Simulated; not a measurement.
## Levels of theory for HfSi₂N₄ (MoSi2N4-type monolayer)

All numbers come from a PAW code. Note: simulated data, non-magnetic, for a generated structure that need not be the stable one.

Structure: HfSi₂N₄ as a MoSi2N4-type monolayer, at its r2SCAN minimum. In-plane lattice: a = 3.028 Å, b = 3.028 Å, γ = 120.0°; thickness between the outer nuclei 6.84 Å. Hf has 6 N at 2.13 Å; N has 1 Si at 1.74 Å and 3 Hf at 2.13 Å; Si has 4 N at 1.74–1.81 Å; N has 3 Si at 1.81 Å.

```
Hf N Si
1.0
     3.02772    0.00000    0.00000
    -1.51386    2.62208    0.00000
     0.00000    0.00000   37.84964
Hf N Si
1 4 2
Direct
  0.00000 0.00000 0.34346
  0.33333 0.66667 0.37560
  0.66667 0.33333 0.31133
  0.66667 0.33333 0.43387
  0.33333 0.66667 0.25306
  0.33333 0.66667 0.42157
  0.66667 0.33333 0.26536
```
The sheet repeats along a and b alone.

Gaps on the r2SCAN cell, each the least over its mesh and the special points:
```csv
level,k mesh,gap (eV),kind,edges,least direct gap (eV),rough cost
PBE,12×12×1,1.11,indirect,Γ → M,1.67,25 core-seconds
PBE+SOC,12×12×1,1.08,indirect,Γ → M,1.61,2.6 core-minutes
r2SCAN,12×12×1,1.51,indirect,Γ → M,2.10,50 core-seconds
HSE06,6×6×1,2.16,indirect,Γ → M,2.79,6 core-minutes
PBE0,6×6×1,2.88,indirect,Γ → M,3.51,6 core-minutes
```
PBE, PBE+SOC: smearing of 0.02 eV; the others have fixed occupations.
Wave cutoffs: 420 eV, 500 eV (r2SCAN).
Costs come from shared machines and give only the order; PBE's includes the band path. The runs had 4 threads of Arm Neoverse V2 (shared host).

HSE06 gives an indirect gap of 2.16 eV, from Γ to M; the least direct gap is 2.79 eV at M. Spin-orbit coupling changes the PBE gap by -0.03 eV, to 1.08 eV.

r2SCAN covers 38 % of the step from PBE to HSE06, while HSE06 needs about 8 times r2SCAN's cost (on a coarser mesh). For gaps to 0.1 eV, spin-orbit coupling (up to 0.06 eV here) is at the margin. Among these functionals the gap stays indirect.

Only the levels marked +SOC include spin-orbit coupling.

The meshes of the hybrids are coarse, so their gaps aren't converged to the digits shown.
